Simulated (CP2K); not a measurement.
The system is NiO.

```xyz
2
Lattice="3.2294 0.0000 0.0000 1.6147 2.7968 0.0000 1.6147 0.9323 2.6368" Properties=species:S:1:pos:R:3 pbc="T T T"
Ni    0.0000    0.0000    0.0000
O     1.6147    0.9323    0.6592
```

Measurements of this composition are mostly on another form, of space group No. 225.

Base run:

| Property | Result |
| --- | --- |
| Program | CP2K 2026.2 |
| Functional | PBEsol |
| Potentials or basis | GTH_POTENTIALS Ni GTH-PBE-q18; POTENTIAL_UZH O GTH-PBE-q6; TZVP-MOLOPT-SR-GTH, TZVP-MOLOPT-PBE-GTH basis |
| Density cutoff | 13606 eV |
| k mesh | 10 × 10 × 10 |
| Occupations | fermi-dirac, width 0.05 eV |
| Spin | collinear spin, ferromagnetic start |
| Starting moments | [2.0, 0.0] μB |

Its results: pressure -13.2 GPa; site moments Ni +1.54; O +0.46 μB.

Question: After a change of settings the same cell gave: pressure -11.6 GPa; site moments Ni +1.59; O +0.41 μB. Which change was it?
A. functional from PBEsol to LDA
B. functional from PBEsol to PW91
C. functional from PBEsol to r2SCAN
D. functional from PBEsol to PBE

Answer: C.

Caveats: the potentials were made for another functional, which shifts forces and pressure; the basis of atomic orbitals isn't converged, which shifts pressures, moduli and gaps; a cell with one magnetic atom can't hold antiferromagnetic order, which such compounds often take.

Time and hardware: 7 timed runs behind this (inputs of 2 atoms) took 1.8 to 5.8 min of wall time each (median 2.3 min), on one thread of Arm Neoverse V1. For example: PBE single point, 1.8 min; PBEsol band structure, 2.3 min; PW91 single point, 2.8 min; LDA band structure, 4.1 min; r2SCAN band structure, 5.8 min. Each time covers all that its run computed. The hosts were shared with other jobs.
